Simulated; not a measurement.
AlP (4H polytype) was put through the program (plane waves). The geometry is the r2SCAN minimum.

The cell:
```
CELL_PARAMETERS angstrom
3.87011 0.00000 0.00000
-1.93505 3.35161 0.00000
0.00000 0.00000 12.67573
ATOMIC_POSITIONS crystal
Al 0.00000 0.00000 0.00003
Al 0.33333 0.66667 0.25003
Al 0.00000 0.00000 0.50003
Al 0.66667 0.33333 0.75003
P 0.00000 0.00000 0.18716
P 0.33333 0.66667 0.43779
P 0.00000 0.00000 0.68716
P 0.66667 0.33333 0.93779
```

What the program printed (shortened):
```
Functional definition: r2SCAN
Crystal: 8 atoms, lattice volume = 164.418 Å³
Basis set: ecut = 500 eV, 4169 PW (Γ)
Bands: 24, of which v1, the nominal top of the filled ones, is band 16 counted from 1 (15 counted from 0)
Symmetry: 12 space group operations
k-points: 26 of 72 (irreducible under 2 space group operations, time reversal used)
preconditioner: auto → Resta (q_TF=auto, 2.077 Å⁻¹)  ε∞=4.2  [insulator: Δε(μ)=2.190 eV  ℏωp=16.4 eV]
SCF 1 converged in 9 iterations: F = -5204.236782 eV  dr2 = 2.89e-11
SCF 1 converged in 4 iterations: F = -5204.201341 eV  dr2 = 1.19e-8
Free energy (F): -5204.236782 eV
Fermi energy:    4.841722 eV
--- Per-component energies (eV) ---
  E_band       = 6.900050
  E_kinetic    = 375.826523
  E_local      = -330.540554
  E_nonlocal   = 173.210747
  E_hartree    = 102.106919
  E_xc         = -382.632352
  E_vxc        = -386.697217
  E_paw        = -4196.266079
  E_vpaw       = -45.419006
  E_vtau       = 16.305774
  E_ewald      = -945.338184
  E_core_change = -0.603801
--- Dielectric response (ions clamped): 3 representative field directions + reference, inside a basis on a mesh of 400 k-points ---
  ε∞ (high-frequency dielectric tensor):
        7.320394     0.000000     0.000000
        0.000000     7.320394     0.000000
        0.000000     0.000000     7.515476
  Born effective charges Z* (e; rows j = field, columns β = displacement):
    site 0:
         2.21084    0.00000    0.00000
         0.00000    2.21084    0.00000
         0.00000    0.00000    2.35124
    site 1:
         2.22970    0.00000    0.00000
         0.00000    2.22970    0.00000
         0.00000    0.00000    2.24081
    site 2:
         2.21084    0.00000    0.00000
         0.00000    2.21084    0.00000
         0.00000    0.00000    2.35124
    site 3:
         2.22970    0.00000    0.00000
         0.00000    2.22970    0.00000
         0.00000    0.00000    2.24081
    site 4:
        -2.20906    0.00000    0.00000
         0.00000   -2.20906    0.00000
         0.00000    0.00000   -2.29231
    site 5:
        -2.23148    0.00000    0.00000
         0.00000   -2.23148    0.00000
         0.00000    0.00000   -2.29974
    site 6:
        -2.20906    0.00000    0.00000
         0.00000   -2.20906    0.00000
         0.00000    0.00000   -2.29231
    site 7:
        -2.23148    0.00000    0.00000
         0.00000   -2.23148    0.00000
         0.00000    0.00000   -2.29974
  ε∞ is read to err by 3.8e-2, Z* by 1.4e-2 e
```

Question: Reconstruct the input.

Answer:
```yaml
crystal:
  # lattice and atoms as above
kpoints:
  mp_grid: { grid: [6, 6, 2] }
hamiltonian:
  xc: r2scan
scf:
  occupations: { method: fixed }
dielectric: {}
```
A response with clamped ions alone is the dielectric block. The term E_vtau belongs to a meta-GGA, which reads the kinetic-energy density. Keys that aren't typed take their defaults; thresholds and the kind of smearing can't be read off these lines.

It took 55 s on 1 × NVIDIA H100 80GB HBM3 with 2 threads of AMD EPYC 7R13 Processor (Zen 3), with other jobs on the host, load about 0.7 per core; peak host memory 3.6 GiB.

All values are calculated for a non-magnetic cell, which may be hypothetical.

For a response run the program warns that the ground state's bands aren't all converged, so ε∞ carries an extra error.
